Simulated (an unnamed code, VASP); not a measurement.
**EuS in VASP and in the unnamed code**

File INCAR:

```
PREC = Accurate ; ENCUT = 600
EDIFF = 1E-6 ; ISMEAR = -1
SIGMA = 0.05 ; LREAL = False
LASPH = True ; NELM = 120
ALGO = Normal ; ISIF = 3
LWAVE = False ; LCHARG = False
ISPIN = 2 ; MAGMOM = 7 0
LORBIT = 11 ; LMAXMIX = 6
GGA = RE ; IBRION = 2
NSW = 60 ; EDIFFG = -0.005
```

Contents of KPOINTS:

```
Automatic mesh
0
Gamma
  5 5 5
```

The input POSCAR:

```
EuS
1.0
    0.0000000000      3.2996728900      3.2996728900
    3.2996728900      0.0000000000      3.2996728900
    3.2996728900      3.2996728900      0.0000000000
Eu S
1 1
Direct
    0.0000000000      0.0000000000      0.0000000000
    0.2500000000      0.2500000000      0.2500000000
```

File input.yaml:

```yaml
crystal:
  lattice:
    - [0.0, 3.29967289, 3.29967289]
    - [3.29967289, 0.0, 3.29967289]
    - [3.29967289, 3.29967289, 0.0]
  atoms:
    - { symbol: Eu, position: [0.0, 0.0, 0.0], spin: 7.0 }
    - { symbol: S, position: [0.25, 0.25, 0.25] }
hamiltonian:
  xc: revpbe
  pseudopotentials: { kind: paw }
magnetization:
  spin_polarized: true
kpoints:
  mp_grid: { grid: [5, 5, 5] }
scf:
  occupations: { method: fermi_dirac, width: 0.05 }
output:
  forces: true
  stress: true
  eigenvalues: true
relax:
  f_tol: 0.01
  max_steps: 40
  cell: { stress_tol: 0.05 }
```

Measurements of this composition are mostly on another form, of space group No. 225.

Alike in both runs: task relaxation of cell and atoms; functional revPBE; k mesh 5 × 5 × 5; occupations fermi-dirac, width 0.05 eV; collinear spin, ferromagnetic start.

|  | VASP | unnamed code |
| --- | --- | --- |
| version | VASP 6.6.1 | unnamed code |
| potentials or method | VASP PAW PBE potentials, release 64 (Eu, S) | unnamed-code PAW |
| plane-wave cutoff (eV) | 600 | 420 |
| valence electrons in the cell | 23 | 23 |

The unnamed code gave:

| Quantity | Value |
| --- | --- |
| gap on the k mesh at the Fermi level, each at its own relaxed structure (eV) | 0.49 |
| net moment per atom (μB) | 3.50 |
| size of the moment on the site where the two differ most (μB) | 6.77 |
| relaxed volume (Å³/atom) | 35.64 |
| relaxed cell length with the largest relative difference (Å) | 4.654 |

Q: Which values does VASP return?

A: gap on the k mesh at the Fermi level, each at its own relaxed structure (eV): 0.42; net moment per atom (μB): 3.50; size of the moment on the site where the two differ most (μB): 6.62; relaxed volume (Å³/atom): 35.41; relaxed cell length with the largest relative difference (Å): 4.644.

Site moments also hang on the region over which each program counts them.

Caveats: spin-orbit coupling is left out, which moves the levels of the heavy elements; a cell with one magnetic atom can't hold antiferromagnetic order, which such compounds often take; without U or exact exchange the f levels are misplaced, which can close gaps and shift moments and volumes; the PAW data sets were made with another functional, which shifts forces and pressure a little (VASP); an odd mesh through Γ misses points on the zone boundary, where band edges often lie (VASP); odd divisions of the mesh miss points on the zone boundary, where band edges often lie, so the gap on the mesh can be too wide (unnamed code); the plane-wave basis is chosen anew once the cell has moved, so the energies of steps on either side of that aren't comparable (unnamed code). The state reached can hang on the start; a lower one may exist.

Cost of the runs:

|  | VASP | unnamed code |
| --- | --- | --- |
| wall time | not given | 8.7 s |
| run on | 1 core | 2 threads |
| processor | Intel Xeon Platinum 8488C (Sapphire Rapids) | Arm Neoverse V1 |
| launch command | `mpirun -np 1 vasp_std > vasp.out` | `dft run input.yaml --threads 2 --pin off --max-ram 5632MiB --backend cpu --events-out ev --progress --plain --runs-dir out` |

Each time is that of a single run on a host shared with other jobs, which can slow it. The unnamed code's time covers its whole relaxation, of 3 steps. The unnamed code was a development build. These times show the scale of the cost.
